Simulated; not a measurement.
The elements of this relaxed trial crystal are hidden behind letters.

```
lattice vectors (Å)
   5.2751    0.0000    0.0000
   0.0000    5.2751    0.0000
   0.0000    0.0000    5.2751
fractional positions
X 0.0000 0.5000 0.0000
X 0.0000 0.0000 0.5000
X 0.5000 0.0000 0.0000
Z 0.5000 0.0000 0.5000
Z 0.5000 0.5000 0.0000
Z 0.0000 0.5000 0.5000
```

All numbers below come from DFT PBE, scalar-relativistic, plane waves, PAW. Cutoff 420 eV, Γ-centred 8×8×8 mesh (6-atom cell), Gaussian smearing of 0.10 eV, no spin polarisation.

* Space group: Pm-3m (No. 221)
* Conventional cell: a = 5.275 Å
* Volume per atom: 24.46 Å³
* Density: 4.90 g/cm³
* Energy over the elements: 0.00 eV/atom
* Gap on the 8×8×8 mesh of the 6-atom cell: 0 eV (a metal)

Energies are uncorrected and count from the elements' standard states at the same level.

Q: X is a d-block element of period 5 and Z is a p-block element of period 3. Which elements are they?

A: X = Cd, Z = S, so the formula is CdS. Density times volume gives a mean mass of 4.90 × 24.46/1.6605 = 72.2 u per atom, and this set has 72.2 u. Among the elements that the hints allow, noble gases aside, only these give it. Cd is surrounded by 4 S at 2.64 Å; S has 4 Cd at 2.64 Å.

The cell is a metal run without spin; a magnetic state may lie lower. Symmetry constrained the relaxation, so the result can be a saddle point. Another cell of CdS relaxed alike, in I4mm, lies 0.53 eV/atom lower, so this cell isn't the stable form at this level.

Wall time of the runs, where recorded: PBE single point (6 atoms), 1.7 s; PBE cell relaxation (3 runs, 2 to 6 atoms), 9.5 to 26 s each. They ran on one thread of Intel Xeon Gold 6455B (Sapphire Rapids). Launch command: `dft run input.yaml --threads 1 --pin off --max-ram 2048MiB --backend cpu --events-out ev --progress --plain --runs-dir out`. The times give a sense of scale, and aren't a controlled comparison. The hosts were shared, so the times are rough. The program was a development build.
